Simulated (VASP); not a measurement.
# Bi₂Se₃: vacuum levels of a slab or layer

Bi₂Se₃, sheet, 5 atoms in the cell. PBE; PAW potentials Se, Bi_d (PBE set).

Vacuum (Å): 25; k-point spacing in the plane (1/Å): 0.13; In-plane mesh in multiples of three: yes; Dipole correction: yes; Starting cell: layer relaxed first with the same functional.

## Input

INCAR:
```
ALGO = Normal
AMIN = 0.01
DIPOL = 0.5 0.5 0.5
EDIFF = 1E-7
ENCUT = 440
GGA = PE
IDIPOL = 3
ISMEAR = 0
KPAR = 4
LASPH = T
LCHARG = F
LDIPOL = T
LREAL = F
LVACPOTAV = T
LVHAR = T
LWAVE = F
NELM = 120
PREC = Accurate
SIGMA = 0.02
```

KPOINTS:
```
Automatic mesh
0
Gamma
  15 15 1
  0 0 0
```

POSCAR:
```
Bi2Se3
1.0
    4.1840623961      0.0000000000      0.0000000000
    2.0920311980      3.6235043261      0.0000000000
    0.0000000000      0.0000000000     32.0386227158
Se Bi
3 2
Direct
    0.0000000000      0.0000000000      0.5000000000
    0.3333333333      0.3333333333      0.6098459003
    0.6666666667      0.6666666667      0.3901540997
    0.3333333333      0.3333333333      0.4389863597
    0.6666666667      0.6666666667      0.5610136403
```

Commands:
```
cat potpaw_PBE.64/Se/POTCAR potpaw_PBE.64/Bi_d/POTCAR > POTCAR
mpirun -np 4 vasp_std > vasp.out
```

## Result

- Ionisation potential, upper and lower face (eV): 6.00, 6.00
- Electron affinity, upper and lower face (eV): 5.13, 5.13
- Gap on the mesh (eV): 0.87

Ionisation potential: 6.00 eV on both faces.

Electron affinity: 5.13 eV on both faces.

Limits: Spin-orbit coupling, left out here, moves the band edges of Bi compounds by some tenths of an eV; band edges are those on the mesh, and even and odd meshes hold different points.

VASP 6.6.1 took 162 s on 4 cores (Intel Xeon Platinum 8559C (Emerald Rapids)), a shared host.
